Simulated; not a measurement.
input.yaml

```yaml
crystal:
  lattice:
    - [2.8401607866, 0.0, 0.0]
    - [0.0, 2.8401607866, 0.0]
    - [0.0, 0.0, 2.8401607866]
  atoms:
    - { symbol: Ni, position: [0.0, 0.0, 0.0], spin: 0.8 }
    - { symbol: Ni, position: [0.5, 0.5, 0.5], spin: -0.8 }
hamiltonian:
  xc: blyp
  pseudopotentials:
    kind: paw
    paw:
      Ni: "pseudopotentials/Ni.paw"
basis:
  ecutwfc: 420
  fft_grid_basis: typed
kpoints:
  mp_grid: { grid: [18, 18, 18], shift: [0, 0, 0] }
magnetization:
  spin_polarized: true
scf:
  occupations: { method: fermi_dirac, width: 0.05 }
```

Terminal output

```
Engine: dft, aarch64-unknown-linux-gnu
Pseudopotentials: kind: paw
Pseudopotential: Ni, paw, valence charge 18, recommended cutoff 420 eV (normal) 
Functional definition: BLYP
  parameter beta = 0.0042
  parameter a = 0.04918
  parameter b = 0.132
  parameter c = 0.2533
  parameter d = 0.349
  exchange = b88_x(beta = beta)
  correlation = lyp_c(a = a, b = b, c = c, d = d)
Crystal: 2 atoms, lattice volume = 22.910 Å³
Basis set: ecut = 420 eV, 461 PW (Γ), exchange–correlation on 40×40×40 points (8 copies of the dense FFT grid, shifted against one another)
Bands: 23, of which v1, the nominal top of the filled ones, is band 18 counted from 1 (17 counted from 0)
Symmetry: 48 space group operations
Space group: Pm-3m (ITA 221), of the structure as read, at distance tolerance 2.8e-5 Å
Magnetic group: BNS 221.97 (UNI 1599), of the structure as read, at distance tolerance 2.8e-5 Å
k-points: 220 of 5832
Non-local potential: Ni, projectors of the file, l = 0: 3, l = 1: 2, l = 2: 3, l = 3: 1
PAW form: soft (Blöchl's): semilocal exchange-correlation on the pseudo side does not see the compensation charge
PAW frozen core: Ni, regenerated for the run's functional, and the local potential with it (the file was generated under x = pbe(κ = 0.804, μ = 0.2195149727645171), c = pbe(β = 0.06672455060314922))
PAW one-centre angular grid: Ni, 590 points (default); XC on 64 Gauss nodes
Initial density: superposition of atomic densities (chi_scale 0.1, normalization cell)
Starting moments: Σ|m| = 1.6 μB on 2 of 2 sites
Starting magnetic order: antiferromagnet; a translation exchanges its spin sublattices: spin-degenerate at every k-point
Initial wavefunctions: pseudopotential atomic-orbital guess
Functional: x = b88, c = lyp
iter 1 solved again at ethr=8.30e-4 eV; its pass at ethr=3.10e-3 eV (dr2=2.99e-1 eV) is discarded
SCF iter   1: F=—  HF=-11694.068076 eV  |F-HF|=—  |Δ(HF+E_count)|=         —  Δρ=7.21e-2 (↑7.21e-2 ↓7.21e-2)  dr2=2.99e-1  dr2_m=9.51e-1  M=0.000 μB ∫|m|=0.584 μB  β_m=0.30  ethr=8.30e-4  ⟨swp⟩=1.0  Hψ=25908  notcnv=0
...
SCF iter  21: F=-11696.358247 eV  HF=-11696.358247 eV  |F-HF|=1.27e-11  |Δ(HF+E_count)|=  3.46e-10  Δρ=7.50e-7 (↑7.50e-7 ↓7.03e-7)  dr2=2.81e-11  dr2_m=1.03e-10  M=-0.000 μB ∫|m|=0.000 μB  β_m=1.00  ethr=4.57e-12  ⟨swp⟩=1.0  Hψ=24717  notcnv=0
SCF iter  22: F=-11696.358247 eV  HF=-11696.358247 eV  |F-HF|=0.00e0  |Δ(HF+E_count)|=  4.73e-11  Δρ=1.21e-7 (↑1.21e-7 ↓1.20e-7)  dr2=1.65e-13  dr2_m=2.97e-12  M=-0.000 μB ∫|m|=0.000 μB  ethr=1.00e-12  ⟨swp⟩=1.0  Hψ=22045  notcnv=0
SCF 4 converged in 22 iterations: F = -11696.358247 eV  dr2 = 1.65e-13
WARN: the starting moments were not kept: 1 of 2 ended reversed and 1 kept their direction, counting a site from 0.1 of the cell's largest site moment. The largest reversed, site 0 (counted from 0, in the order of the report's site_moments_mub), started with +0.8 μB and closes at -5.8e-1 μB in its sphere. The starting moments cancel, and the net magnetisation is 1.2e0 μB in size, over 0.1 of its absolute magnetisation of 1.2e0 μB. The SCF closed on another magnetic arrangement than the starting moments describe; that does not show which of the two is lower. This SCF took its magnetisation from a saved state (the deck's checkpoint.read, a session's seed or a resume), or from the single point or search that the run made first, and not from the starting moments. Where the run's atoms have moved since that state, how it is taken is a key of its own (checkpoint.density_extrapolation: follow_atoms, where typed, takes the whole of its magnetisation to them with its atoms, but for some exceptions; the density_extrapolation keyword of a session's seed is the same key). To be rid of a resumed run's state, run its deck in a fresh run directory. To be rid of the state of a single point that the run made first, give starting moments in the input or, where a deck that gives them still makes one, type scf.lower_state_search: off. To try another start, run it without that state.
SCF converged after 3 iterations
Magnetization: -1.1039 μB (17.4481 up, 18.5519 down)
Absolute magnetization: 1.2265 μB (∫|ρ↑−ρ↓|, with the PAW one-centre terms)
Spin contamination: 0.0112 ħ² per cell (⟨S²⟩ above its minimum at these occupations)
Per-site moments (μB) at R_I (Å): [(-0.5797829798987526, 1.0146061992115476), (-0.579759605768669, 1.0146061992115476)]
Free energy (F): -11696.391123 eV
Harris-Foulkes:  -11696.391123 eV  (|F-HF|=8.90e-9)
Internal energy: -11696.366051 eV  (E = F + TS)
E sigma→0 (E₀):  -11696.378587 eV
Entropy (-TS):   -0.025072 eV (-12.536 meV/atom)
Fermi energy:    17.322446 eV
--- Per-component energies (eV) ---
  E_band       = -585.085805
  E_kinetic    = 565.738636
  E_local      = -7050.070803  (includes V_loc(G=0)·N_el)
  E_nonlocal   = 1266.090247
  E_hartree    = 2950.478729
  E_xc         = -165.570971
  E_vxc        = -213.037625  (∫ρ·V_xc dr)
  E_paw        = -3284.931640  (= ΣΔE_a)
  E_vpaw       = -1054.764170  (= ΣTr[D̂ρ^β])
  E_aug_tail   = 0.000656  (compensation charges beyond the density's cutoff)
  E_ewald      = -5978.108578
  E_core_change = 0.007674  (= ΣΔE_core)
  E_smearing   = -0.025072  (= −TS)
  E_closure    = -0.000000  (closes the sum)
  Σ components = -11696.391123   (vs F -11696.391123, Δ=0.00e0)
--- Band table (eV; the first three rows and the last of 440) ---
  k-point 0 ↑: bands = ["-85.0320", "-84.9780", "-45.5751", "-45.5751", "-45.5751", "-45.4309", "-45.4309", "-45.4309", "8.8423", "13.7651", "13.7651", "15.8149", "15.8149", "15.8149", "16.9391", "16.9391", "17.8033", "17.8033", "17.8033", "26.8353", "26.8353", "26.8353", "32.8930"]
  k-point 1 ↑: bands = ["-85.0315", "-84.9784", "-45.5748", "-45.5739", "-45.5739", "-45.4328", "-45.4320", "-45.4320", "8.9042", "13.7844", "13.7893", "15.8142", "15.8142", "15.8297", "16.9161", "16.9482", "17.7575", "17.7575", "17.7879", "26.3402", "26.9481", "26.9481", "32.9159"]
  k-point 2 ↑: bands = ["-85.0301", "-84.9795", "-45.5738", "-45.5705", "-45.5705", "-45.4384", "-45.4350", "-45.4350", "9.0890", "13.8385", "13.8612", "15.8130", "15.8130", "15.8736", "16.8475", "16.9747", "17.6283", "17.6283", "17.7423", "25.1889", "27.2781", "27.2781", "32.9853"]
  k-point 219 ↓: bands = ["-85.7231", "-85.7231", "-46.2248", "-46.2248", "-46.2248", "-46.2247", "-46.2247", "-46.2247", "14.3888", "14.3888", "14.3888", "14.3888", "14.3888", "14.3888", "16.6440", "16.6440", "16.6440", "16.6440", "25.3785", "25.3785", "25.3785", "25.3785", "25.3785"]
```

Time and hardware: the run behind this (2 atoms in its input) took 62 s of wall time on 2 threads of Arm Neoverse V2. The host was shared, and the program was a development build.
